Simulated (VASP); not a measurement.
# GaAs in VASP: work function with LDA

Aim: the work function of GaAs with LDA.

Program: VASP 6.6.1. These are calculated values, not measurements. Logs are shortened: lines on timing, memory, paths and dates and some standing lists are left out, and cuts for length are marked.

### 1 Starting point

The cell holds a slab with vacuum, 12 atoms: a = 3.967 Å, b = 5.611 Å, c = 30.296 Å, α = 90.00°, β = 90.00°, γ = 90.00°.

The cell was built by a generator and needn't be a form met in nature.

### 2 Work function, LDA

Input file INCAR:

```
ALGO = Normal
DIPOL = 0.5 0.5 0.500
EDIFF = 1E-7
ENCUT = 520
GGA = CA
IDIPOL = 3
ISIF = 2
ISMEAR = 0
KPAR = 4
LASPH = T
LCHARG = T
LDIPOL = T
LREAL = F
LVACPOTAV = T
LVHAR = T
LWAVE = F
NELM = 80
PREC = Accurate
SIGMA = 0.05
```

Input file KPOINTS:

```
k-points
0
Gamma
  8 6 1
```

Input file POSCAR:

```
GaAs                                    
1.0
    3.9672366900      0.0000000000      0.0000000000
    0.0000000000      5.6105200000      0.0000000000
    0.0000000000      0.0000000000     30.2956940500
  Ga              As            
     6     6
Direct
     0.0000000000000000    0.0562991847721233    0.3510907692101452
     0.5000000000000000    0.4790973532027623    0.3985100987355575
     0.0000000000000000    0.9835167666049477    0.4685547694318053
     0.5000000000000000    0.4835167666049480    0.5314452305681946
     0.0000000000000000    0.9790973532027623    0.6014899012644426
     0.5000000000000000    0.5562991847721231    0.6489092307898546
     0.5000000000000000    0.2652585546011585    0.3280091160968574
     0.0000000000000000    0.7303331541672854    0.4025761920432381
     0.5000000000000000    0.2354949866517224    0.4658097630681145
     0.0000000000000000    0.7354949866517224    0.5341902369318856
     0.5000000000000000    0.2303331541672856    0.5974238079567619
     0.0000000000000000    0.7652585546011584    0.6719908839031428
```

Potentials or basis: VASP PAW LDA potentials, release 64 (Ga_d, As).

Launch:

```bash
cat potpaw_LDA.64/Ga_d/POTCAR potpaw_LDA.64/As/POTCAR > POTCAR
mpirun -np 4 vasp_std > vasp.out
```

OUTCAR:

```text
EDIFF = 1E-7
   ENCUT = 520
   GGA = CA
   ISIF = 2
   ISMEAR = 0
   LASPH = T
   LREAL = F
   NELM = 80
   PREC = Accurate

 ion  position               nearest neighbor table
   1  0.000  0.056  0.351-   8 2.40   7 2.41   7 2.41
   2  0.500  0.479  0.399-   8 2.44   8 2.44   7 2.45   9 2.45
   3  0.000  0.984  0.469-  10 2.43   9 2.44   9 2.44   8 2.45
   4  0.500  0.484  0.531-   9 2.43  10 2.44  10 2.44  11 2.45
   5  0.000  0.979  0.601-  11 2.44  11 2.44  12 2.45  10 2.45
   6  0.500  0.556  0.649-  11 2.40  12 2.41  12 2.41
   7  0.500  0.265  0.328-   1 2.41   1 2.41   2 2.45
   8  0.000  0.730  0.403-   1 2.40   2 2.44   2 2.44   3 2.45
   9  0.500  0.235  0.466-   4 2.43   3 2.44   3 2.44   2 2.45
  10  0.000  0.735  0.534-   3 2.43   4 2.44   4 2.44   5 2.45
  11  0.500  0.230  0.597-   6 2.40   5 2.44   5 2.44   4 2.45
  12  0.000  0.765  0.672-   6 2.41   6 2.41   5 2.45

  LATTYP: Found a simple orthorhombic cell.
 ALAT       =     3.9672366900
 B/A-ratio  =     1.4142135795
 C/A-ratio  =     7.6364725418

  Lattice vectors:

 A1 = (   3.9672366900,   0.0000000000,   0.0000000000)
 A2 = (   0.0000000000,   5.6105200000,   0.0000000000)
 A3 = (   0.0000000000,   0.0000000000,  30.2956940500)

Analysis of symmetry for initial positions (statically):
=====================================================================
 Subroutine PRICEL returns:
 Original cell was already a primitive cell.

 Routine SETGRP: Setting up the symmetry group for a
 simple orthorhombic supercell.

 Subroutine GETGRP returns: Found  4 space group operations
 (whereof  2 operations were pure point group operations)
 out of a pool of  8 trial point group operations.

The static configuration has the point symmetry C_1h.
 The point group associated with its full space group is C_2v.

Analysis of symmetry for dynamics (positions and initial velocities):
=====================================================================
 Subroutine PRICEL returns:
 Original cell was already a primitive cell.

 Routine SETGRP: Setting up the symmetry group for a
 simple orthorhombic supercell.

 Subroutine GETGRP returns: Found  4 space group operations
 (whereof  2 operations were pure point group operations)
 out of a pool of  8 trial point group operations.

The dynamic configuration has the point symmetry C_1h.
 The point group associated with its full space group is C_2v.

 Subroutine INISYM returns: Found  4 space group operations
 (whereof  2 operations are pure point group operations),
 and found     1 'primitive' translations

----------------------------------------------------------------------------------------

                                     Primitive cell

  volume of cell :     674.3295

  direct lattice vectors                    reciprocal lattice vectors
     3.967236690  0.000000000  0.000000000     0.252064618  0.000000000  0.000000000
     0.000000000  5.610520000  0.000000000     0.000000000  0.178236598  0.000000000
     0.000000000  0.000000000 30.295694050     0.000000000  0.000000000  0.033007991

  length of vectors
     3.967236690  5.610520000 30.295694050     0.252064618  0.178236598  0.033007991

  position of ions in fractional coordinates (direct lattice)
     0.000000000  0.056299185  0.351090769
     0.500000000  0.479097353  0.398510099
     0.000000000  0.983516767  0.468554769
     0.500000000  0.483516767  0.531445231
     0.000000000  0.979097353  0.601489901
     0.500000000  0.556299185  0.648909231
     0.500000000  0.265258555  0.328009116
     0.000000000  0.730333154  0.402576192
     0.500000000  0.235494987  0.465809763
     0.000000000  0.735494987  0.534190237
     0.500000000  0.230333154  0.597423808
     0.000000000  0.765258555  0.671990884

  ion indices of the primitive-cell ions
   primitive index   ion index
                 1           1
                 2           2
                 3           3
                 4           4
                 5           5
                 6           6
                 7           7
                 8           8
                 9           9
                10          10
                11          11
                12          12

----------------------------------------------------------------------------------------

 KPOINTS: k-points

Automatic generation of k-mesh.
 Grid dimensions read from file:
 generate k-points for:    8    6    1

 Generating k-lattice:

  Cartesian coordinates                     Fractional coordinates (reciprocal lattice)
     0.031508077  0.000000000  0.000000000     0.125000000  0.000000000  0.000000000
     0.000000000  0.029706100  0.000000000     0.000000000  0.166666667  0.000000000
     0.000000000  0.000000000  0.033007991     0.000000000  0.000000000  1.000000000

  Length of vectors
     0.031508077  0.029706100  0.033007991

  Shift w.r.t. Gamma in fractional coordinates (k-lattice)
     0.000000000  0.000000000  0.000000000

 Subroutine IBZKPT returns following result:
 ===========================================

 Found     20 irreducible k-points:

 Following reciprocal coordinates:
            Coordinates               Weight
  0.000000  0.000000  0.000000      1.000000
  0.125000  0.000000  0.000000      2.000000
  0.250000  0.000000  0.000000      2.000000
  0.375000  0.000000  0.000000      2.000000
  0.500000  0.000000  0.000000      1.000000
  0.000000  0.166667  0.000000      2.000000
[... 12 lines left out ...]
  0.375000  0.500000  0.000000      2.000000
  0.500000  0.500000  0.000000      1.000000
   k-points           NKPTS =     20   k-points in BZ     NKDIM =     20   number of bands    NBANDS=     64
   number of dos      NEDOS =    301   number of ions     NIONS =     12
   total plane-waves  NPLWV = 302400
   dimension x,y,z NGX =    30 NGY =   42 NGZ =  240
   dimension x,y,z NGXF=    60 NGYF=   84 NGZF=  480
   ions per type =               6   6
   NGX,Y,Z   is equivalent  to a cutoff of  12.57, 12.45, 13.17 a.u.
   NGXF,Y,Z  is equivalent  to a cutoff of  25.14, 24.89, 26.34 a.u.
 SYSTEM =  unknown system
   PREC   = accura    normal or accurate (medium, high low for compatibility)
   ISTART =      0    job   : 0-new  1-cont  2-samecut
   ICHARG =      2    charge: 1-file 2-atom 10-const
   ISPIN  =      1    spin polarized calculation?
   LNONCOLLINEAR =      F non collinear calculations
   LSORBIT =      F    spin-orbit coupling
   LASPH  =      T    aspherical Exc in radial PAW
   ENCUT  =  520.0 eV  38.22 Ry    6.18 a.u.   7.38 10.43 56.33*2*pi/ulx,y,z
   NELM   =     80;   NELMIN=  2; NELMDL= -5     # of ELM steps
   EDIFF  = 0.1E-06   stopping-criterion for ELM
   LREAL  =      F    real-space projection
   EDIFFG = 0.1E-05   stopping-criterion for IOM
   NSW    =      0    number of steps for IOM
   IBRION =     -1    ionic relax: 0-MD 1-quasi-New 2-CG
   NFREE  =      0    steps in history (QN), initial steepest desc. (CG)
   ISIF   =      2    stress and relaxation
   ISYM   =      2    0-nonsym 1-usesym 2-fastsym
   POTIM  = 0.5000    time-step for ionic-motion
   TEBEG  =    0.0;   TEEND  =   0.0 temperature during run
   PSTRESS=    0.0 pullay stress
   NELECT =     108.0000    total number of electrons
   NUPDOWN=      -1.0000    fix difference up-down
   EMIN   =  10.00;   EMAX   =-10.00  energy-range for DOS
   EFERMI =   0.00;   METHOD = LEGACY
   ISMEAR =     0;   SIGMA  =   0.05  broadening in eV -4-tet -1-fermi 0-gaus
   EFERMI_NEDOS =   21; number of points for ismear=-14 and -15
   IALGO  =     38    algorithm
   IMIX   =      4    mixing-type and parameters
     AMIX     =   0.40;   BMIX     =  1.00
     AMIX_MAG =   1.60;   BMIX_MAG =  1.00
  volume/ion in A,a.u.               =      56.19       379.22
  Fermi-wavevector in a.u.,A,eV,Ry     =   0.889048  1.680058 10.754139  0.790407
  Thomas-Fermi vector in A             =   2.010558
   LORBIT       =      0    0 simple, 1 ext, 2 COOP (PROOUT), +10 PAW based schemes
   GGA     = CA    functional components
   LHFCALC =     F    Hartree Fock is set to
   AEXX    =    0.0000 exact exchange contribution
   IVDW    =     0    specifies the selected vdW correction
   LEPSILON=     F    determine dielectric tensor
   LRPA    =     F    only Hartree local field effects (RPA)
 non-spin polarized calculation
 Gauss-broadening in eV      SIGMA  =   0.05
  energy-cutoff  :      520.00
  volume of cell :      674.33
 maximum number of plane-waves:     18211
 NGX is ok and might be reduce to    30
   NGX = 15   NGY = 21   NGZ =113

 dipolmoment           0.000000      0.000000     -0.000000 electrons x Angstroem

 number of electron     107.9999969 magnetization

 dipolmoment           0.000000      0.000000      0.000000 electrons x Angstroem

 Free energy of the ion-electron system (eV)
  ---------------------------------------------------
  ext. energy  EPLUGINS =         0.00000000
  ---------------------------------------------------
  free energy    TOTEN  =       -55.60972454 eV

  energy without entropy =      -55.60972454  energy(sigma->0) =      -55.60972454

 E-fermi :  -1.3084     XC(G=0):  -4.4375

 val. band max:       -1.5183552698   @ k =   0.0000   0.0000   0.0000
 cond. band min:      -0.7364671738   @ k =   0.5000   0.0000   0.0000
 fundamental gap:      0.7818880961
 Fermi energy:        -1.3083775088

 k-point     1 :       0.0000    0.0000    0.0000
  band No.  band energies     occupation
      1     -16.6413      2.00000
      2     -16.6410      2.00000
      3     -16.5676      2.00000
      4     -16.5624      2.00000
      5     -16.5352      2.00000
      6     -16.5278      2.00000
[... 1329 lines left out ...]
     63       2.7069      0.00000
     64       2.7069      0.00000

------------------------ aborting loop because EDIFF is reached ----------------------------------------

  FORCE on cell =-STRESS in cart. coord.  units (eV):
  Direction    XX          YY          ZZ          XY          YZ          ZX
  --------------------------------------------------------------------------------------
  -------------------------------------------------------------------------------------
  Total       -2.5463050     -1.2933400     -0.2410756      0.0000000      0.0000000      0.0000000
  in kB       -6.0499095     -3.0729193     -0.5727851      0.0000000      0.0000000      0.0000000
  external PRESSURE =      -3.2318713 kB  Pullay stress =       0.0000000 kB

 VOLUME and BASIS-vectors are now :
 -----------------------------------------------------------------------------
  energy-cutoff  :      520.00
  volume of cell :      674.33
      direct lattice vectors                 reciprocal lattice vectors
     3.967236690  0.000000000  0.000000000     0.252064618  0.000000000  0.000000000
     0.000000000  5.610520000  0.000000000     0.000000000  0.178236598  0.000000000
     0.000000000  0.000000000 30.295694050     0.000000000  0.000000000  0.033007991

 POSITION                                       TOTAL-FORCE (eV/Angst)
 -----------------------------------------------------------------------------------
      0.00000      0.31587     10.63654         0.000000     -0.004094      0.014186
      1.98362      2.68799     12.07314         0.000000      0.004862      0.002875
      0.00000      5.51804     14.19519         0.000000      0.004019      0.002010
      1.98362      2.71278     16.10050         0.000000      0.004019     -0.002010
      0.00000      5.49325     18.22255         0.000000      0.004862     -0.002875
      1.98362      3.12113     19.65916         0.000000     -0.004094     -0.014186
      1.98362      1.48824      9.93726         0.000000     -0.010490      0.009765
      0.00000      4.09755     12.19633         0.000000      0.007054     -0.007798
      1.98362      1.32125     14.11203         0.000000     -0.001350      0.011314
      0.00000      4.12651     16.18366         0.000000     -0.001350     -0.011314
      1.98362      1.29229     18.09937         0.000000      0.007054      0.007798
      0.00000      4.29350     20.35843         0.000000     -0.010490     -0.009765
 -----------------------------------------------------------------------------------
    total drift:                                0.000000      0.001996     -0.000002

  FREE ENERGIE OF THE ION-ELECTRON SYSTEM (eV)
  ---------------------------------------------------
  free  energy   TOTEN  =       -55.6097245418 eV

  energy  without entropy=      -55.6097245418  energy(sigma->0) =      -55.60972454

 vacuum level on the upper side and lower side of the slab         3.566         3.566
```

Run time: 16 min. Hardware: 4 MPI ranks of Intel Xeon Platinum 8375C at 2.90GHz (Ice Lake), shared host; peak memory 0.92 GiB.

Results:

```
Free energy                            : -55.6097 eV
Largest force                          : 0.015 eV/Å
Band gap on the k mesh                 : 0.78 eV, indirect (least direct gap 1.01 eV)
Ionisation potential of the upper face : 5.08 eV
```

Forces in eV/Å, atoms in the order of the input:
```
Ga   0.000 -0.004  0.014
Ga   0.000  0.005  0.003
Ga   0.000  0.004  0.002
Ga   0.000  0.004 -0.002
Ga   0.000  0.005 -0.003
Ga   0.000 -0.004 -0.014
As   0.000 -0.010  0.010
As   0.000  0.007 -0.008
As   0.000 -0.001  0.011
As   0.000 -0.001 -0.011
As   0.000  0.007  0.008
As   0.000 -0.010 -0.010
```

A hybrid or GW would open this gap; LDA tends to underestimate it.
